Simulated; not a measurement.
Ga₂Se₃ under strain: 69Ga NMR of the central transition

Cell: a structure deposited in the COD, relaxed with PBE at fixed cell and then changed (z compressed by 2 %, ions relaxed).

```cif
data_structure
_symmetry_space_group_name_H-M 'P 1'
_symmetry_Int_Tables_number 1
_cell_length_a 6.7097
_cell_length_b 6.7097
_cell_length_c 6.5398
_cell_angle_alpha 99.044
_cell_angle_beta 99.044
_cell_angle_gamma 120.489
_cell_volume 240.65
loop_
_atom_site_label
_atom_site_type_symbol
_atom_site_fract_x
_atom_site_fract_y
_atom_site_fract_z
_atom_site_occupancy
Ga1 Ga 0.21751 0.72442 0.99674 1
Ga2 Ga 0.72442 0.21751 0.49674 1
Ga3 Ga 0.58622 0.41543 0.00020 1
Ga4 Ga 0.41543 0.58622 0.50020 1
Se5 Se 0.62454 0.09554 0.10296 1
Se6 Se 0.09554 0.62454 0.60296 1
Se7 Se 0.24696 0.40477 0.10903 1
Se8 Se 0.40477 0.24696 0.60903 1
Se9 Se 0.95082 0.79338 0.14347 1
Se10 Se 0.79338 0.95082 0.64347 1
```

Sites (sets of like atoms) are named by element and the number of their first atom in this list.

All values are calculated (DFT, PBE, plane waves and PAW, scalar-relativistic, 420 eV cutoff, Γ-centred 8×8×7 k-points, Fermi–Dirac smearing 0.02 eV), not measured.

69Ga has I = 3/2 and Q = 171.0 mb (Pyykkö 2018); at 35.2 T its Larmor frequency is ν₀ = 360.7 MHz. Only the quadrupole interaction is simulated: positions count from each site's isotropic chemical shift, and shift anisotropy, dipolar and J coupling are left out.

**Question.** Give C_Q, η, the quadrupolar product P_Q = |C_Q|(1 + η²/3)^½, the second-order isotropic shift and the breadth of the pattern (static powder) for each Ga site.

**Answer.** 

```csv
site,first shell,C_Q (MHz),η,P_Q (MHz),δ_QIS (ppm),breadth (kHz)
Ga1,4 Se at 2.36–2.47 Å,-18.4,0.40,18.9,-68.3,166
Ga3,4 Se at 2.35–2.47 Å,-21.1,0.17,21.1,-85.9,184
```

δ_QIS = −(ν_Q²/30ν₀²)[I(I+1) − 3/4](1 + η²/3) × 10⁶ ppm with ν_Q = 3|C_Q|/[2I(2I−1)]; it falls as 1/B₀² in ppm, and the breadth as 1/B₀ in kHz.

At Ga1 and Ga3 V_zz points along its shortest bond, to Se (within 5°) in each case.

Timing: the run behind this (10 atoms in its input) took 2 min of wall time on 4 threads of AMD EPYC 9R14 (Zen 4), with a peak memory of 2.5 GiB. Command: `dft run input.yaml --threads 4 --pin off --max-ram 8192MiB --backend cpu --events-out ev --progress --plain --runs-dir out`. The host was shared with other jobs. The program was a development build.
